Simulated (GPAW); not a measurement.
# HgS (P-6m2) in GPAW: reference runs

How does HgS come out in PBE? The cell is run as given.

Everything below comes from runs of GPAW 26.7.0. Logs are shortened: lines on timing, memory, paths and dates and some standing lists are left out, and cuts for length are marked. The log counts tension as positive stress, the text compression.

### 1 Starting point

Symmetry: P-6m2, No. 187, hexagonal system. The conventional cell has a = 3.842 Å, b = 3.842 Å, c = 3.492 Å, α = 90.00°, β = 90.00°, γ = 120.00°. Around Hg (site symmetry -6m2) lie 6 S at 2.82 Å. Around S (site symmetry -6m2) lie 6 Hg at 2.82 Å.

The cell was built by a generator and needn't be a form met in nature.

### 2 Single point, PBE

run.py reads:

```python
from ase import Atoms
from ase.dft.bandgap import bandgap
from ase.io import write
from ase.units import Bohr, GPa
from gpaw import GPAW, PW
from gpaw.elf import elf_from_dft_calculation

atoms = Atoms(['Hg', 'S'],
              cell=[[3.8423687367, 0.0, 0.0],
                    [-1.9211843683, 3.3275889367, 0.0],
                    [0.0, 0.0, 3.49178]],
              scaled_positions=[[0.0, 0.0, 0.0],
                                [0.3333333333, 0.6666666667, 0.5]],
              pbc=True)

calc = GPAW(mode=PW(600),
            xc='PBE',
            kpts={'size': (8, 8, 8), 'gamma': True},
            occupations={'name': 'fermi-dirac', 'width': 0.05},
            nbands=18,
            convergence={'density': 1e-05, 'energy': 1e-05},
            maxiter=150,
            txt='gpaw.txt')
atoms.calc = calc
energy = atoms.get_potential_energy()
forces = atoms.get_forces()
stress = atoms.get_stress()
calc.write('gs.gpw')
write('result.traj', atoms)
print(f'Energy: {energy:.6f} eV')
print('Forces (eV/A):')
print(forces.round(4))
print('Stress (GPa):', (stress / GPa).round(3))
print('Fermi level:', round(calc.get_fermi_level(), 4), 'eV')
print(f'Gap: {bandgap(calc)[0]:.4f} eV, direct: {bandgap(calc, direct=True)[0]:.4f} eV')

# fields on the real-space grid
write('density.cube', atoms, data=calc.get_pseudo_density() * Bohr**3)
write('potential.cube', atoms, data=calc.get_electrostatic_potential())
write('elf.cube', atoms, data=elf_from_dft_calculation(calc).data)
```

Potentials or basis: GPAW PAW data sets (gpaw-data 1.2.1), pw.

Started as:

```sh
> OMP_NUM_THREADS=1 python run.py
```

gpaw.txt:

```text
__  _  _
 | _ |_)|_||  |
 |__||  | ||/\| - 26.7.0

Input parameters:
  mode=PW(ecut=600.0),
  convergence={'density': 1e-05, 'energy': 1e-05},
  kpts=MonkhorstPack(size=(8, 8, 8), gamma=True),
  maxiter=150,
  nbands=18,
  occupations=Occupations(name='fermi-dirac', width=0.05),
  xc=XC(name='PBE')

Diagonalizing LCAO Hamiltonian
Converting LCAO to pw mode

         S

       Hg

Atoms  # Å, Bohr magnetons
|   | symbol |         x |        y |        z |    initial magnetic moments |
|---|--------|-----------|----------|----------|-----------------------------|
| 0 |     Hg |  0.000000 | 0.000000 | 0.000000 | ( 0.0000,  0.0000,  0.0000) |
| 1 |      S | -0.000000 | 2.218393 | 1.745890 | ( 0.0000,  0.0000,  0.0000) |

Unit cell  # Å
| periodic |         x |        y |        z |  lengths |     angles |
|----------|-----------|----------|----------|----------|------------|
|      yes |  3.842369 | 0.000000 | 0.000000 | 3.842369 |  90.000000 |
|      yes | -1.921184 | 3.327589 | 0.000000 | 3.842369 |  90.000000 |
|      yes |  0.000000 | 0.000000 | 3.491780 | 3.491780 | 120.000000 |

Number of symmetries: 12
Symmetry operations  # r_c * U_cc + t_c -> r_c
|    | kind |            matrix            |
|----|------|------------------------------|
|  0 |  σ   |  1, 1, 0,  0,-1, 0,  0, 0, 1 |
|  1 |  C2  |  1, 1, 0,  0,-1, 0,  0, 0,-1 |
|  2 |  E   |  1, 0, 0,  0, 1, 0,  0, 0, 1 |
|  3 |  σ   |  1, 0, 0,  0, 1, 0,  0, 0,-1 |
|  4 |  C3  |  0, 1, 0, -1,-1, 0,  0, 0, 1 |
|  5 |  S3  |  0, 1, 0, -1,-1, 0,  0, 0,-1 |
|  6 |  σ   |  0,-1, 0, -1, 0, 0,  0, 0, 1 |
|  7 |  C2  |  0,-1, 0, -1, 0, 0,  0, 0,-1 |
|  8 |  σ   | -1, 0, 0,  1, 1, 0,  0, 0, 1 |
|  9 |  C2  | -1, 0, 0,  1, 1, 0,  0, 0,-1 |
| 10 |  C3  | -1,-1, 0,  1, 0, 0,  0, 0, 1 |
| 11 |  S3  | -1,-1, 0,  1, 0, 0,  0, 0,-1 |

BZ-sampling:
  Number of BZ points: 512
  Number of IBZ points: 50

  Monkhorst-Pack size: [8, 8, 8]
  Monkhorst-Pack shift: [0.0625, 0.0625, 0.0625]

K-points  # in reciprocal-cell coordinates
|     |                                coordinates |     weight |
|-----|--------------------------------------------|------------|
|   0 | (  0.00000000,   0.00000000,   0.00000000) | 0.00195312 |
|   1 | (  0.00000000,   0.00000000,   0.12500000) | 0.00390625 |
|   2 | (  0.00000000,   0.00000000,   0.25000000) | 0.00390625 |
|   3 | (  0.00000000,   0.00000000,   0.37500000) | 0.00390625 |
|   4 | (  0.00000000,   0.00000000,   0.50000000) | 0.00195312 |
|   5 | (  0.12500000,   0.00000000,   0.00000000) | 0.01171875 |
|   6 | (  0.12500000,   0.00000000,   0.12500000) | 0.02343750 |
|   7 | (  0.12500000,   0.00000000,   0.25000000) | 0.02343750 |
|   8 | (  0.12500000,   0.00000000,   0.37500000) | 0.02343750 |
|   9 | (  0.12500000,   0.00000000,   0.50000000) | 0.01171875 |
| ... |                                            |            |
|  49 | (  0.50000000,   0.50000000,   0.50000000) | 0.00585938 |

Plane wave coefficients: 1508
Cutoff: 600.0 eV

Spin-components: 1 (collinear spins)
Bands:           18
Projectors:      11
Spin-degeneracy: 2
Datatype:        complex128

Parallelization:
  kpt:    1
  domain: 1
  band:   1

Density:
  Valence electrons: 24.0
  Components: 1
  Grid points: [24 24 20]
  Charge: 0.0  # |e|

Potential:
  Grid points: [24 24 20]

species:
  Hg:
    name:    Mercury
    Z:       80.0
    valence: 18
    core:    62
    charge:  0.0  # [|e|]
    compensation charges:
      type: gauss
      rc: 0.41  # [Å]
      lmax: 2
    cutoffs:
      filter: 2.17  # [Å]
      core: 2.06  # [Å]
    projectors
    | kind |    occ | energy [eV] | rcut [Å] |
    |------|--------|-------------|----------|
    |   6s |  2.000 |      -6.783 |    1.307 |
    |   5p |  6.000 |     -66.572 |    1.291 |
    |   6p |  0.000 |      -1.056 |    1.291 |
    |   5d | 10.000 |      -9.891 |    1.302 |
    |    s |        |      20.429 |    1.307 |
    |    d |        |      17.320 |    1.302 |

    Using partial waves for Hg as LCAO basis

  S:
    name:    Sulfur
    Z:       16.0
    valence: 6
    core:    10
    charge:  0.0  # [|e|]
    compensation charges:
      type: gauss
      rc: 0.24  # [Å]
      lmax: 2
    cutoffs:
      filter: 1.77  # [Å]
      core: 1.66  # [Å]
    projectors
    | kind |    occ | energy [eV] | rcut [Å] |
    |------|--------|-------------|----------|
    |   3s |  2.000 |     -17.254 |    0.974 |
    |   3p |  4.000 |      -7.008 |    0.979 |
    |    s |        |       9.957 |    0.974 |
    |    p |        |      20.203 |    0.979 |
    |    d |        |       0.000 |    0.900 |

    Using partial waves for S as LCAO basis

Reference energy: -544013.398625  # eV

eigensolver:
  PPCG
  Converge bands: occupied
  niter=2

density mixing:
  MSR1-Mixer
  Pratt-step length: 0.05
  Maximum mixing coefficient: 0.75
  Old densities: 10
  SVD Regularization: 0.005
  Good broyden scale: 1.0
  Trust region scale: 1.0
  Backstep threshold: 4.0
  History deletion threshold: 6.0
  Fourier metric: weight=20.0, sigma=0.015

occupation numbers:
  Fermi-Dirac:
    width: 0.0500  # eV

poisson solver:
  ecut: 4800.0  # eV

xc functional:
  name: PBE with 2 nearest neighbor stencil

convergence criteria:
- Maximum integral of absolute [dens]ity change: 1e-05 electrons / valence electron
- Maximum [total energy] change in last 3 cyles: 1e-05 eV / valence electron
- Maximum integral of absolute [eigenst]ate change: 4e-08 eV^2 / valence electron
maximum number of iterations: 150

SCF iterations
|iter     | |      energy | eigst |  dens |
|---------|-|-------------|-------|-------|
|iter:   1| |   -5.057359 | -0.18 |       |
|iter:   2| |   -4.933017 | -2.09 | -1.24 |
|iter:   3| |   -4.623335 | -1.77 | -1.29 |
|iter:   4| |   -4.640676 | -2.78 | -1.82 |
|iter:   5| |   -4.647315 | -3.10 | -2.22 |
|iter:   6| |   -4.647856 | -4.47 | -3.15 |
|iter:   7| |   -4.647931 | -5.28 | -3.68 |
|iter:   8| |   -4.647940c| -6.51 | -4.26 |
|iter:   9| |   -4.647940c| -7.96c| -4.91 |
|iter:  10| |   -4.647940c| -8.31c| -5.60c|

Converged in 10 steps
Energy contributions relative to reference atoms: (reference = -544013.398625)

Energy contributions:
  Kinetic:          28.097947
  Coulomb:         -22.962948
  Zero:             -2.118686
  External:          0.000000
  Xc:               -7.660535
  Entropy:          -0.007438
  Spinorbit:         0.000000
  ----------------------------
  Free energy:      -4.651659
  Extrapolated:     -4.647940

dipole moment: (-7.651857, -10.722531, -11.915544)  # |e|*Ang

Fermi level: 5.439
Eigenvalues  # (at kpt = [0.000, 0.000, 0.000])
| band index |      eig [eV] | occ [0-2] |
|------------|---------------|-----------|
|          0 |       -57.266 |     2.000 |
|        ... |               |           |
|          5 |        -1.115 |     2.000 |
|          6 |        -1.115 |     2.000 |
|          7 |        -0.564 |     2.000 |
|          8 |        -0.564 |     2.000 |
|          9 |         4.155 |     2.000 |
|         10 |         4.236 |     2.000 |
|         11 |         4.925 |     2.000 |
|         12 |         4.925 |     2.000 |
|         13 |        12.284 |     0.000 |
|         14 |        12.284 |     0.000 |
|         15 |        12.789 |     0.000 |
|         16 |        16.615 |     0.000 |
|         17 |        17.641 |     0.000 |

No gap
No difference between direct/indirect transitions

Forces  # eV/Ang
|       x |        y |       z |
|---------|----------|---------|
| 0.00000 |  0.00000 | 0.00000 |  # Hg   0
| 0.00000 | -0.00000 | 0.00000 |  # S    1

Stress tensor  # eV/Ang^3
|         x |         y |        z |
|-----------|-----------|----------|
| -0.003070 |  0.000000 | 0.000000 |
|  0.000000 | -0.003070 | 0.000000 |
|  0.000000 |  0.000000 | 0.000231 |

# Writing to gs.gpw (mode='')
```

Run time: 13 s. Hardware: 1 thread of Intel Xeon 6975P-C (Granite Rapids), shared host; peak memory 0.18 GiB.

Results:

| Property | Result |
| --- | --- |
| Free energy | -4.6517 eV |
| Pressure | 0.3 GPa |
| Band gap on the k mesh | none (metal or under the smearing width) |
